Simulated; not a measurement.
# How the conductance of CoSi2/AlP/CoSi2 changes with thickness, part 4 of 6

How fast does the current through CoSi2/AlP/CoSi2 fall with each added layer? Both electrodes are CoSi2 fluorite(111); the barrier is AlP zinc blende(111) (whole bilayers). In the first transport cell, after relaxation, the nearest pair of electrode and barrier is Si–P at 2.30 Å, along the normal, at the lower face and Si–Al at 2.52 Å, along the normal, at the upper one. All share a net of side 3.79 Å, which strains the lower electrode by +0.0 % and the barrier by -2.7 %, against typed lattice constants near PBE's. The first steps treat the bulk electrodes alone.

PBE DFT, plane waves, PAW files (the session's first sound run).

So far, transmission at the Fermi level (a spin, zone mean): step 4 (transmission over a wide range of energy) 0.0134. Also channels of the lower lead: step 4 1.27.

### Step 5. Conductance on a fine mesh, atomic planes in the barrier 4, gap between the electrodes 8.89 Å

Level of this step: PBE DFT, plane waves, PAW files; ballistic transmission by layer matching between semi-infinite leads.

System of this step: CoSi2/AlP/CoSi2. The cell holds 56 atoms: 18 Co, 34 Si, 2 P and 2 Al. Its edges and angles: a = 3.790 Å, b = 3.790 Å, c = 73.872 Å, α = 90.0°, β = 90.0°, γ = 120.0°. Regions: left electrode, 26 atoms (9 Co and 17 Si); barrier, 4 atoms (2 P and 2 Al); right electrode, 26 atoms (17 Si and 9 Co). Vacuum lies along c.

The conductance needs T(E) within ten thermal energies of the Fermi level, on steps under 1.5 kT, and a finer mesh (24×24), since the current can rest on few wavevectors.

File input.yaml:

```yaml
crystal:
  lattice:
    - [3.79, 0.0, 0.0]
    - [-1.895, 3.2822362803, 0.0]
    - [0.0, 0.0, 73.8715344223]
  atoms:
    - { symbol: Co, position: [0.66666667, 0.33333333, 0.0947590984] }
    - { symbol: Si, position: [0.0, 0.0, 0.1051964406] }
    - { symbol: Si, position: [0.66666667, 0.33333333, 0.1261733054] }
    - { symbol: Co, position: [0.0, 0.0, 0.1366106476] }
    - { symbol: Si, position: [0.33333333, 0.66666667, 0.1470479898] }
    - { symbol: Si, position: [0.0, 0.0, 0.1680248546] }
    - { symbol: Co, position: [0.33333333, 0.66666667, 0.1784621968] }
    - { symbol: Si, position: [0.66666667, 0.33333333, 0.188899539] }
    - { symbol: Si, position: [0.33333333, 0.66666667, 0.2098764038] }
    - { symbol: Co, position: [0.66666667, 0.33333333, 0.220313746] }
    - { symbol: Si, position: [0.0, 0.0, 0.2307510882] }
    - { symbol: Si, position: [0.66666667, 0.33333333, 0.251727953] }
    - { symbol: Co, position: [0.0, 0.0, 0.2621652952] }
    - { symbol: Si, position: [0.33333333, 0.66666667, 0.2726026374] }
    - { symbol: Si, position: [0.0, 0.0, 0.2935795022] }
    - { symbol: Co, position: [0.33333333, 0.66666667, 0.3040168444] }
    - { symbol: Si, position: [0.66666667, 0.33333333, 0.3144541866] }
    - { symbol: Si, position: [0.33333333, 0.66666667, 0.3354310514] }
    - { symbol: Co, position: [0.66666667, 0.33333333, 0.3458683936] }
    - { symbol: Si, position: [0.0, 0.0, 0.3563057358] }
    - { symbol: Si, position: [0.66666667, 0.33333333, 0.3772826006] }
    - { symbol: Co, position: [0.0, 0.0, 0.3877199428] }
    - { symbol: Si, position: [0.33333333, 0.66666667, 0.398157285] }
    - { symbol: Si, position: [0.0, 0.0, 0.4191341498] }
    - { symbol: Co, position: [0.33333333, 0.66666667, 0.429571492] }
    - { symbol: Si, position: [0.66666667, 0.33333333, 0.442030719] }
    - { symbol: P, position: [0.66666667, 0.33333333, 0.4731458012] }
    - { symbol: Al, position: [0.0, 0.0, 0.4845893929] }
    - { symbol: P, position: [0.0, 0.0, 0.5168859574] }
    - { symbol: Al, position: [0.33333333, 0.66666667, 0.5282130953] }
    - { symbol: Si, position: [0.33333333, 0.66666667, 0.5623685581] }
    - { symbol: Co, position: [0.66666667, 0.33333333, 0.570428508] }
    - { symbol: Si, position: [0.0, 0.0, 0.5808658502] }
    - { symbol: Si, position: [0.66666667, 0.33333333, 0.601842715] }
    - { symbol: Co, position: [0.0, 0.0, 0.6122800572] }
    - { symbol: Si, position: [0.33333333, 0.66666667, 0.6227173994] }
    - { symbol: Si, position: [0.0, 0.0, 0.6436942642] }
    - { symbol: Co, position: [0.33333333, 0.66666667, 0.6541316064] }
    - { symbol: Si, position: [0.66666667, 0.33333333, 0.6645689486] }
    - { symbol: Si, position: [0.33333333, 0.66666667, 0.6855458134] }
    - { symbol: Co, position: [0.66666667, 0.33333333, 0.6959831556] }
    - { symbol: Si, position: [0.0, 0.0, 0.7064204978] }
    - { symbol: Si, position: [0.66666667, 0.33333333, 0.7273973626] }
    - { symbol: Co, position: [0.0, 0.0, 0.7378347048] }
    - { symbol: Si, position: [0.33333333, 0.66666667, 0.748272047] }
    - { symbol: Si, position: [0.0, 0.0, 0.7692489118] }
    - { symbol: Co, position: [0.33333333, 0.66666667, 0.779686254] }
    - { symbol: Si, position: [0.66666667, 0.33333333, 0.7901235962] }
    - { symbol: Si, position: [0.33333333, 0.66666667, 0.811100461] }
    - { symbol: Co, position: [0.66666667, 0.33333333, 0.8215378032] }
    - { symbol: Si, position: [0.0, 0.0, 0.8319751454] }
    - { symbol: Si, position: [0.66666667, 0.33333333, 0.8529520102] }
    - { symbol: Co, position: [0.0, 0.0, 0.8633893524] }
    - { symbol: Si, position: [0.33333333, 0.66666667, 0.8738266946] }
    - { symbol: Si, position: [0.0, 0.0, 0.8948035594] }
    - { symbol: Co, position: [0.33333333, 0.66666667, 0.9052409016] }
kpoints:
  mp_grid: { grid: [8, 8, 1] }
scf:
  occupations: { method: fermi_dirac, width: 0.1 }
  max_iter: 150
hamiltonian:
  xc: pbe
output:
  transmission:
    kmesh: [24, 24]
    e_range: [-0.26, 0.27]
    de: 0.0375
    leads: [[11, 14], [42, 45]]
```

Command:

```bash
> dft run input.yaml --threads 8 --pin off --max-ram 24576MiB --backend cpu --events-out ev --progress --plain --runs-dir out
```

Numbers of over 12 decimals in the logs are rounded to 6 here.

The program printed:

```text
[...]
Crystal: 56 atoms, lattice volume = 918.938 Å³
Basis set: ecut = 420 eV, 18007 PW (Γ)
Bands: 285, of which v1, the nominal top of the filled ones, is band 229 counted from 1 (228 counted from 0)
Symmetry: 6 space group operations
[...]
k-points: 10 of 64 (time reversal used)
[...]
SCF iter   1: F=—  HF=-116496.033527 eV  |F-HF|=—  |Δ(HF+E_count)|=         —  Δρ=9.92e-3  dr2=2.70e1  ethr=1.77e-3  ⟨swp⟩=8.5  Hψ=14262  notcnv=0  defer=135
[...]
SCF iter  12: F=-116495.930176 eV  HF=-116495.930176 eV  |F-HF|=3.75e-8  |Δ(HF+E_count)|=   2.19e-8  Δρ=1.53e-6  dr2=5.05e-8  ethr=2.18e-11  ⟨swp⟩=17.6  Hψ=10320  notcnv=0
SCF 1 converged in 12 iterations: F = -116495.930176 eV  dr2 = 5.05e-8
[...]
transmission: 344 of 3416 steps passed
transmission: 688 of 3416 steps passed
[...]
transmission: 3416 of 3416 steps passed
SCF converged after 12 iterations
Free energy (F): -116495.930176 eV
[...]
Internal energy: -116495.141859 eV  (E = F + TS)
E sigma→0 (E₀):  -116495.536018 eV
Entropy (-TS):   -0.788317 eV (-14.077 meV/atom)
Fermi energy:    9.106163 eV
[...]
--- Band table (eV; the first three rows and the last of 10) ---
  k-point 0: bands = [... 225 lower, 10.6535, 10.6535, 10.9821, 10.9967, 11.0891, 11.0895, 11.0895, 11.1617, ... 52 higher]
  k-point 1: bands = [... 225 lower, 10.1603, 10.3340, 10.3765, 10.4019, 10.5454, 10.6067, 10.6442, 10.6537, ... 52 higher]
  k-point 2: bands = [... 225 lower, 9.3415, 9.4034, 9.5993, 9.6773, 9.7152, 9.8640, 9.9688, 10.0225, ... 52 higher]
  k-point 9: bands = [... 225 lower, 8.5100, 8.5271, 8.5534, 8.5557, 8.5860, 8.5906, 8.6066, 8.6209, ... 52 higher]
--- Transmission ---
  basis      : 109 plane waves across, 56 finite elements along
  points     : 61, standing for a mesh of 24 x 24
  filling    : by the input's occupations and mesh, since the crystals that have channels conduct as metals do. If one of these is a semiconductor, that mesh has misplaced its level
[...]
filled         : 14.3 meV over the level at which it is neutral
    channels       : 1.286458e0 a spin
    conductance    : 8.0816e14 S/m² at 300 K; may be off by some 0.0 % by where its bands' edges are placed, 3.8 % from the k-mesh, 1.1 % from the distance to neutral
    slowest decay  : 0.0191 /Å at (0.2917, 0.2500)
[...]
filled         : 14.1 meV over the level at which it is neutral
    channels       : 1.286458e0 a spin
[...]
slowest decay  : 0.0187 /Å at (0.2917, 0.2500)
  junction   : crystal 0 to crystal 1, 20.91 to 52.96 Å
    transmission   : 6.091059e-2 a spin
    conductance    : 3.8583e13 S/m² at 300 K (3.8357e13 on every other point, 3.8645e13 on every other energy)
    error estimate : 0.2 % from the energy spacing and 0.1 % from band edges of the leads and from resonances (wavevectors taken as independent; lower de), 6.9 % from the k-mesh, 2.6 % from the steps of its leads' Hamiltonians or their offsets (lay more layers), 1.3 % from the distance to neutral
    resistance     : 2.4681e-2 Ω µm² beyond half of each lead's own
```

Run time: 3.5 min. Hardware: 8 threads of Arm Neoverse V2, shared host; peak memory 9.2 GiB; 23 min of CPU time.

This step gave:

* free energy: -116495.9302 eV
* Fermi energy: 9.106 eV
* transmission at the Fermi level (a spin, zone mean): 0.06091
* channels of the lower lead: 1.286
* channels of the upper lead: 1.286
* ballistic conductance of the lower lead: 8.08e14 S/m²
* ballistic conductance of the upper lead: 8.09e14 S/m²
* junction conductance: 3.86e13 S/m²
* error estimates by source, in the log's order: 0.2, 0.1, 6.9, 2.6, 1.3 %
* resistance-area product beyond the leads: 0.02468 Ω um²

One spin. The transmission, zone mean by energy, zero at the Fermi level:

```
energy (eV)  transmission, zone mean
     -0.260                   0.0768
     -0.223                   0.0756
     -0.185                   0.0723
     -0.147                   0.0679
     -0.110                   0.0660
     -0.072                   0.0662
     -0.035                   0.0642
      0.003                   0.0609
      0.040                   0.0606
      0.077                   0.0576
      0.115                   0.0574
      0.152                   0.0587
      0.190                   0.0600
      0.228                   0.0617
      0.265                   0.0558
```

One spin. Table of open channels, zone mean, lower lead = upper lead by energy, zero at the Fermi level:

```csv
energy (eV),"open channels, zone mean, lower lead = upper lead"
-0.260,1.54
-0.223,1.54
-0.185,1.49
-0.147,1.44
-0.110,1.40
-0.072,1.38
-0.035,1.32
0.003,1.29
0.040,1.26
0.077,1.21
0.115,1.21
0.152,1.20
0.190,1.16
0.228,1.14
0.265,1.09
```

Transmission over k1 and k2. At 0.0025 eV from the Fermi level.

Ten even steps from '0' (0.000) to '9' (0.172):
```
000411111140000000000000
005742111247500000000000
047981111118974000000000
014887760677884100000000
212176643346671212000000
311176522322567111300000
211164268998624611120000
011103288888882301110000
012163398888889336121000
044174298899988924714400
007876288899998882678700
005986568899999886568950
000787628889999888267870
000441742988999889247144
000012163398888889336121
000001110328888888230111
200002111642689986246111
300000311176522322567111
200000021217664334667121
000000000148877606778841
000000000047981111118974
000000000000574211124750
000000000000004111111400
000002320000000002320000
```
Columns: k1 (b1) from -0.5 to 0.458; rows upwards: k2 (b2) from -0.5 to 0.458.

G = 3.9e13 S/m² (1/G = 0.0259 Ω µm²). The largest error estimate is 6.9 %, from the mesh across the current. In the worse lead the potential repeats within 6.2 meV, which the program lets pass. By hand, Landauer's formula with T at one energy: G = (e²/h) ΣT / A = 3.874e-5 S × 0.122 / 12.44 Å² = 3.8e13 S/m², with T summed over both spins. The printed value averages T over the Fermi window and is 1.0 times this.

### Step 6. Conductance, 58 atoms

System of this step: CoSi2/AlP/CoSi2. The cell holds 58 atoms: 18 Co, 34 Si, 3 P and 3 Al. Its edges and angles: a = 3.790 Å, b = 3.790 Å, c = 77.098 Å, α = 90.0°, β = 90.0°, γ = 120.0°. Regions: left electrode, 26 atoms (9 Co and 17 Si); barrier, 6 atoms (3 P and 3 Al); right electrode, 26 atoms (17 Si and 9 Co). Vacuum lies along c.

Barrier layers are added or taken out in the middle, and the relaxed faces stay.

File input.yaml:

```yaml
crystal:
  lattice:
    - [3.79, 0.0, 0.0]
    - [-1.895, 3.2822362803, 0.0]
    - [0.0, 0.0, 77.0982759398]
  atoms:
    - { symbol: Co, position: [0.66666667, 0.33333333, 0.0907932105] }
    - { symbol: Si, position: [0.0, 0.0, 0.1007937258] }
    - { symbol: Si, position: [0.66666667, 0.33333333, 0.1208926602] }
    - { symbol: Co, position: [0.0, 0.0, 0.1308931754] }
    - { symbol: Si, position: [0.33333333, 0.66666667, 0.1408936907] }
    - { symbol: Si, position: [0.0, 0.0, 0.1609926251] }
    - { symbol: Co, position: [0.33333333, 0.66666667, 0.1709931403] }
    - { symbol: Si, position: [0.66666667, 0.33333333, 0.1809936555] }
    - { symbol: Si, position: [0.33333333, 0.66666667, 0.20109259] }
    - { symbol: Co, position: [0.66666667, 0.33333333, 0.2110931052] }
    - { symbol: Si, position: [0.0, 0.0, 0.2210936204] }
    - { symbol: Si, position: [0.66666667, 0.33333333, 0.2411925548] }
    - { symbol: Co, position: [0.0, 0.0, 0.2511930701] }
    - { symbol: Si, position: [0.33333333, 0.66666667, 0.2611935853] }
    - { symbol: Si, position: [0.0, 0.0, 0.2812925197] }
    - { symbol: Co, position: [0.33333333, 0.66666667, 0.291293035] }
    - { symbol: Si, position: [0.66666667, 0.33333333, 0.3012935502] }
    - { symbol: Si, position: [0.33333333, 0.66666667, 0.3213924846] }
    - { symbol: Co, position: [0.66666667, 0.33333333, 0.3313929998] }
    - { symbol: Si, position: [0.0, 0.0, 0.3413935151] }
    - { symbol: Si, position: [0.66666667, 0.33333333, 0.3614924495] }
    - { symbol: Co, position: [0.0, 0.0, 0.3714929647] }
    - { symbol: Si, position: [0.33333333, 0.66666667, 0.3814934799] }
    - { symbol: Si, position: [0.0, 0.0, 0.4015924144] }
    - { symbol: Co, position: [0.33333333, 0.66666667, 0.4115929296] }
    - { symbol: Si, position: [0.66666667, 0.33333333, 0.423530709] }
    - { symbol: P, position: [0.66666667, 0.33333333, 0.4533435529] }
    - { symbol: Al, position: [0.0, 0.0, 0.4643082038] }
    - { symbol: P, position: [0.0, 0.0, 0.4952530822] }
    - { symbol: Al, position: [0.33333333, 0.66666667, 0.5061861919] }
    - { symbol: P, position: [0.33333333, 0.66666667, 0.5371053996] }
    - { symbol: Al, position: [0.66666667, 0.33333333, 0.5479584706] }
    - { symbol: Si, position: [0.66666667, 0.33333333, 0.5806844482] }
    - { symbol: Co, position: [0.0, 0.0, 0.5884070704] }
    - { symbol: Si, position: [0.33333333, 0.66666667, 0.5984075856] }
    - { symbol: Si, position: [0.0, 0.0, 0.6185065201] }
    - { symbol: Co, position: [0.33333333, 0.66666667, 0.6285070353] }
    - { symbol: Si, position: [0.66666667, 0.33333333, 0.6385075505] }
    - { symbol: Si, position: [0.33333333, 0.66666667, 0.6586064849] }
    - { symbol: Co, position: [0.66666667, 0.33333333, 0.6686070002] }
    - { symbol: Si, position: [0.0, 0.0, 0.6786075154] }
    - { symbol: Si, position: [0.66666667, 0.33333333, 0.6987064498] }
    - { symbol: Co, position: [0.0, 0.0, 0.708706965] }
    - { symbol: Si, position: [0.33333333, 0.66666667, 0.7187074803] }
    - { symbol: Si, position: [0.0, 0.0, 0.7388064147] }
    - { symbol: Co, position: [0.33333333, 0.66666667, 0.7488069299] }
    - { symbol: Si, position: [0.66666667, 0.33333333, 0.7588074452] }
    - { symbol: Si, position: [0.33333333, 0.66666667, 0.7789063796] }
    - { symbol: Co, position: [0.66666667, 0.33333333, 0.7889068948] }
    - { symbol: Si, position: [0.0, 0.0, 0.79890741] }
    - { symbol: Si, position: [0.66666667, 0.33333333, 0.8190063445] }
    - { symbol: Co, position: [0.0, 0.0, 0.8290068597] }
    - { symbol: Si, position: [0.33333333, 0.66666667, 0.8390073749] }
    - { symbol: Si, position: [0.0, 0.0, 0.8591063093] }
    - { symbol: Co, position: [0.33333333, 0.66666667, 0.8691068246] }
    - { symbol: Si, position: [0.66666667, 0.33333333, 0.8791073398] }
    - { symbol: Si, position: [0.33333333, 0.66666667, 0.8992062742] }
    - { symbol: Co, position: [0.66666667, 0.33333333, 0.9092067895] }
kpoints:
  mp_grid: { grid: [8, 8, 1] }
scf:
  occupations: { method: fermi_dirac, width: 0.1 }
  max_iter: 150
hamiltonian:
  xc: pbe
output:
  transmission:
    kmesh: [24, 24]
    e_range: [-0.26, 0.27]
    de: 0.0375
    leads: [[11, 14], [44, 47]]
```

The program printed:

```text
[...]
Crystal: 58 atoms, lattice volume = 959.078 Å³
Basis set: ecut = 420 eV, 18773 PW (Γ)
Bands: 291, of which v1, the nominal top of the filled ones, is band 233 counted from 1 (232 counted from 0)
Symmetry: 6 space group operations
[...]
k-points: 10 of 64 (time reversal used)
[...]
SCF iter   1: F=—  HF=-117790.446040 eV  |F-HF|=—  |Δ(HF+E_count)|=         —  Δρ=9.85e-3  dr2=2.97e1  ethr=1.77e-3  ⟨swp⟩=8.5  Hψ=15025  notcnv=0  defer=111
[...]
SCF iter  12: F=-117790.328626 eV  HF=-117790.328626 eV  |F-HF|=2.72e-8  |Δ(HF+E_count)|=   5.03e-8  Δρ=2.05e-6  dr2=7.22e-8  ethr=2.15e-11  ⟨swp⟩=17.6  Hψ=12457  notcnv=0
SCF 1 converged in 12 iterations: F = -117790.328626 eV  dr2 = 7.22e-8
[...]
transmission: 374 of 3721 steps passed
transmission: 748 of 3721 steps passed
[...]
transmission: 3721 of 3721 steps passed
SCF converged after 12 iterations
Free energy (F): -117790.328626 eV
[...]
Internal energy: -117789.538789 eV  (E = F + TS)
E sigma→0 (E₀):  -117789.933707 eV
Entropy (-TS):   -0.789838 eV (-13.618 meV/atom)
Fermi energy:    8.978501 eV
[...]
--- Band table (eV; the first three rows and the last of 10) ---
  k-point 0: bands = [... 229 lower, 10.5262, 10.5262, 10.8529, 10.8687, 10.9557, 10.9618, 10.9618, 11.0345, ... 54 higher]
  k-point 1: bands = [... 229 lower, 10.0331, 10.2073, 10.2497, 10.2720, 10.4177, 10.4793, 10.5170, 10.5253, ... 54 higher]
  k-point 2: bands = [... 229 lower, 9.2142, 9.2750, 9.4716, 9.5514, 9.5880, 9.7353, 9.8410, 9.8962, ... 54 higher]
  k-point 9: bands = [... 229 lower, 8.3827, 8.3998, 8.4270, 8.4279, 8.4584, 8.4629, 8.4818, 8.4931, ... 54 higher]
--- Transmission ---
  basis      : 109 plane waves across, 61 finite elements along
  points     : 61, standing for a mesh of 24 x 24
[...]
filled         : 14.4 meV over the level at which it is neutral
    channels       : 1.286458e0 a spin
[...]
slowest decay  : 0.0193 /Å at (0.2917, 0.2500)
[...]
filled         : 14.0 meV over the level at which it is neutral
    channels       : 1.286458e0 a spin
[...]
slowest decay  : 0.0183 /Å at (0.2917, 0.2500)
  junction   : crystal 0 to crystal 1, 20.91 to 56.19 Å
    transmission   : 1.382493e-2 a spin
[...]
resistance     : 1.1353e-1 Ω µm² beyond half of each lead's own
```

Elapsed: 4.2 min, on 8 threads; peak memory 9.5 GiB; 29 min of CPU time.

Numbers from this step:

- free energy: -117790.3286 eV
- Fermi energy: 8.979 eV
- transmission at the Fermi level (a spin, zone mean): 0.01382
- junction conductance: 8.71e12 S/m²
- error estimates by source, in the log's order: 0.2, 0.1, 8.2, 2.7, 1.1 %
- resistance-area product beyond the leads: 0.1135 Ω um²

One spin. Transmission, zone mean against energy, zero at the Fermi level:

```
energy (eV)  transmission, zone mean
     -0.260                   0.0184
     -0.223                   0.0180
     -0.185                   0.0173
     -0.147                   0.0161
     -0.110                   0.0150
     -0.072                   0.0147
     -0.035                   0.0144
      0.003                   0.0138
      0.040                   0.0142
      0.077                   0.0131
      0.115                   0.0129
      0.152                   0.0130
      0.190                   0.0129
      0.228                   0.0133
      0.265                   0.0117
```

One spin. The open channels, zone mean, lower lead = upper lead by energy, zero at the Fermi level:

```csv
energy (eV),"open channels, zone mean, lower lead = upper lead"
-0.260,1.54
-0.223,1.54
-0.185,1.49
-0.147,1.44
-0.110,1.40
-0.072,1.38
-0.035,1.32
0.003,1.29
0.040,1.26
0.077,1.21
0.115,1.21
0.152,1.20
0.190,1.16
0.228,1.14
0.265,1.09
```

Transmission over k1 and k2. At 0.0025 eV from the Fermi level.

Ten even steps from '0' (0.0000) to '9' (0.0685):
```
000300110030000000000000
004510000015400000000000
035640100104653000000000
001433320233341000000000
000033321123330000000000
110133311111333101100000
010022124444212200100000
000001145555541100000000
000121145666654112100000
031032145677765412301300
005433145679976541334500
004633325679997652333640
000543314567997654133450
000310321456777654123013
000000121145666654112100
000000000114555554110000
000000100221244442122001
100000110133311111333101
000000000003332112333000
000000000014333202333410
000000000035640100104653
000000000000451000001540
000000000000003001100300
000000100000000000100000
```
Columns: k1 (b1) from -0.5 to 0.458; rows upwards: k2 (b2) from -0.5 to 0.458.

G = 8.7e12 S/m² (1/G = 0.115 Ω µm²), 0.23 times the step before of this kind. The largest error estimate is 8.2 %, from the mesh across the current. In the worse lead the potential repeats within 6.2 meV, which the program lets pass.

(Part 4 of 6 ends here.)

[Logs are printed without paths, hosts, clocks, repeated set-up lines and the standing remarks that a program may print on its own settings, such as how far it seeks lower states.]

[Hosts, paths, dates, database ids (printed as entryN), source tags and the programs' standing remarks are cut or masked in the printed files.]
